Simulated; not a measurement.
# BaCo2P2 (I4/mmm): equation of state

The task here is to estimate one member of a computed series from the others.

Program: an electronic-structure code. Level of theory: DFT PBE, scalar-relativistic, plane waves, PAW. These are calculated values, not measurements.

## The system as given

The structure is tetragonal, space group I4/mmm (No. 139). The conventional cell has a = 3.801 Å, b = 3.801 Å, c = 12.429 Å, α = 90.00°, β = 90.00°, γ = 90.00°. Ba (site symmetry 4/mmm) has 8 P at 3.33 Å and 8 Co at 3.64 Å and 4 Ba at 3.80 Å as nearest neighbours. Co (site symmetry -4m2) has 4 P at 2.21 Å as nearest neighbours. P (site symmetry 4mm) is surrounded by 4 Co at 2.21 Å.

Coordinates:

```
Ba Co P
1.0
    -1.90068    1.90068    6.21458
     1.90068   -1.90068    6.21458
     1.90068    1.90068   -6.21458
Ba Co P
1 2 2
Direct
  0.00000 0.00000 0.00000
  0.75000 0.25000 0.50000
  0.25000 0.75000 0.50000
  0.65856 0.65856 0.00000
  0.34144 0.34144 0.00000
```

An earlier run at PBE left this cell at 17.961 Å³/atom and -0.01 GPa (14×14×14 mesh).

Volume factors to run: 0.980, 1.020, 0.960, 1.040.

The first run:

The input, input.yaml:

```yaml
crystal:
  lattice:
    - [-1.8879282855, 1.8879282855, 6.1728698392]
    - [1.8879282855, -1.8879282855, 6.1728698392]
    - [1.8879282855, 1.8879282855, -6.1728698392]
  atoms:
    - { symbol: Ba, position: [0.0, 0.0, 0.0] }
    - { symbol: Co, position: [0.75, 0.25, 0.5], spin: 0.45 }
    - { symbol: Co, position: [0.25, 0.75, 0.5], spin: 0.45 }
    - { symbol: P, position: [0.6585555327, 0.6585555327, 0.0] }
    - { symbol: P, position: [0.3414444673, 0.3414444673, 0.0] }
basis:
  ecutwfc: 420
  ecutrho_ratio: 4
kpoints:
  mp_grid: { grid: [14, 14, 14] }
hamiltonian:
  xc: pbe
scf:
  occupations: { method: gaussian, width: 0.05 }
output:
  forces: true
  stress: true
  eigenvalues: true
  populations: true
magnetization:
  spin_polarized: true
relax:
  f_tol: 0.01
  max_steps: 40
  cell: { stress_tol: 0.1, fix: [volume] }
```

Run with:

```
$ dft run input.yaml --threads 4 --pin off --max-ram 10240MiB --backend cpu --events-out ev --progress --plain --runs-dir out
```

Steps of the session up to this table: Scaling the volume by 0.980; Scaling the volume by 1.020; Volume × 0.960; Scaling the volume by 1.040.

One of the session's tables, all rows but one given; the rest of the session is left out.

It belongs to the step «The fit». 

```
volume (Å³/atom)  energy (meV/atom)  pressure (GPa)  moment of atom 2 (μB)
          17.242               7.97            3.63                   0.36
          17.601                  ?               ?                      ?
          17.961               0.00           -0.01                   0.41
          18.320               1.82           -1.57                   0.43
          18.679               6.94           -2.95                   0.45
```

**Question.** Estimate the row for volume (Å³/atom) = 17.601.

Worked estimate for «energy (meV/atom)». A straight line through the neighbours (17.242, 7.97) and (17.961, 0.00) gives 7.97 + (0.00 − 7.97) × (17.601 − 17.242) / (17.961 − 17.242) = 3.99; a parabola fitted to 3 rows on both sides gives 2.05.

**Answer.** energy (meV/atom): 1.94; pressure (GPa): 1.74; moment of atom 2 (μB): 0.39. In «energy (meV/atom)» the line misses by +2.05 and the parabola by +0.11.

Caveats from the session: Warnings in the runs' records: stability check not made.

Timing: 5 of the runs behind this (inputs of 5 atoms) took 55 to 60 s of wall time each (median 58 s), on 4 threads of Intel Xeon Gold 6455B (Sapphire Rapids). The hosts were shared, so the times are rough. The program was a development build.
